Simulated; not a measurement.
Energy ranking of GaSe₃ structures

The calculation used an electronic-structure code, DFT PBE, scalar-relativistic, plane waves, PAW. All cells share a 420 eV cutoff and Γ-centred k meshes spaced at most about 0.3 Å⁻¹ (about 0.25 or finer for metals, 2π included). No spin polarisation.

Formation energies are uncorrected and refer to the elements' standard structures at the same level.

These are static total energies at zero pressure. Larger cells and other orderings weren't all tried, so the list isn't exhaustive. In Fm-3m, Pm-3m an odd number of electrons in the primitive cell allows no gap without spin; a larger cell or a magnetic state could open one. The reference form of Se is held partly by dispersion forces, which this level lacks.

Invented guesses were relaxed alike, and ends that match in structure were merged. ΔE counts from the first row. Coordination counts Se atoms around Ga (those within 1.25 times the shortest such distance or 1.15 times the sum of covalent radii; a plus sign parts nearer from farther groups; the shortest distance is added where it is long for a bond). The ends were matched against large subsets of the Crystallography Open Database and the Materials Project, so a missing match doesn't prove that a structure is unreported.

```
#                     reached from          type and space group  atoms  Å³/atom       coordination  ΔE (meV/atom)  gap on mesh (eV)  in databases
1  perovskite family, tilts a0a0c-              I4/mcm (No. 140)      8     29.5             Ga 2+4              0              0.00      no match
2    Ni3Sn (D0_19) type (P6_3/mmc)            P6_3/mmc (No. 194)      8     26.3   Ga 12 from 3.2 Å            204              0.00      no match
3         BiF3 (D0_3) type (Fm-3m)  BiF3 (D0_3), Fm-3m (No. 225)      4     20.4  Ga 8+6 from 3.0 Å            238              0.00      no match
4                 A15 type (Pm-3n)               Pm-3n (No. 223)      8     21.1   Ga 12 from 3.1 Å            319              0.00      no match
5                ReO3 type (Pm-3m)         ReO3, Pm-3m (No. 221)      4     32.0               Ga 6            367              0.00      no match
```

The lowest: Space group I4/mcm (No. 140), tetragonal, a = 6.908 Å, c = 9.896 Å. Ga is surrounded by 2 Se at 2.47 Å and 4 Se at 2.76 Å; Se on a site of symmetry m2m has 1 Se at 2.30 Å and 2 Ga at 2.76 Å; around Se on a site of symmetry 422 lie 2 Ga at 2.47 Å. Its energy over the elements is +0.10 eV/atom. A positive value: parting into the elements would lower its energy. An observed structure of this formula, if there is one, may be missing.

```
Ga Se
1.0
    -3.45423    3.45423    4.94798
     3.45423   -3.45423    4.94798
     3.45423    3.45423   -4.94798
Ga Se
2 6
Cartesian
  0.0000 0.0000 4.9480
  0.0000 0.0000 0.0000
  2.6413 -0.8130 4.9480
  0.8130 2.6413 4.9480
  0.0000 0.0000 7.4220
  0.8130 4.2672 0.0000
  2.6413 0.8130 0.0000
  0.0000 0.0000 2.4740
```

The second: Space group P6_3/mmc (No. 194), hexagonal, a = 6.521 Å, c = 5.710 Å. Around Ga lie 12 Se at 3.20–3.29 Å; Se is surrounded by 2 Se at 2.52 Å and 4 Ga at 3.20–3.29 Å. Counting Se atoms around Ga, the first has Ga 2+4 and the second has Ga 12 from 3.2 Å. The first holds Se–Se pairs (shortest 2.30 Å); the second holds Se–Se units of three or more atoms (shortest 2.52 Å). Cells relaxed within their symmetry can be saddle points. Some candidate types were left out of the draw beforehand, so a known form may be missing.
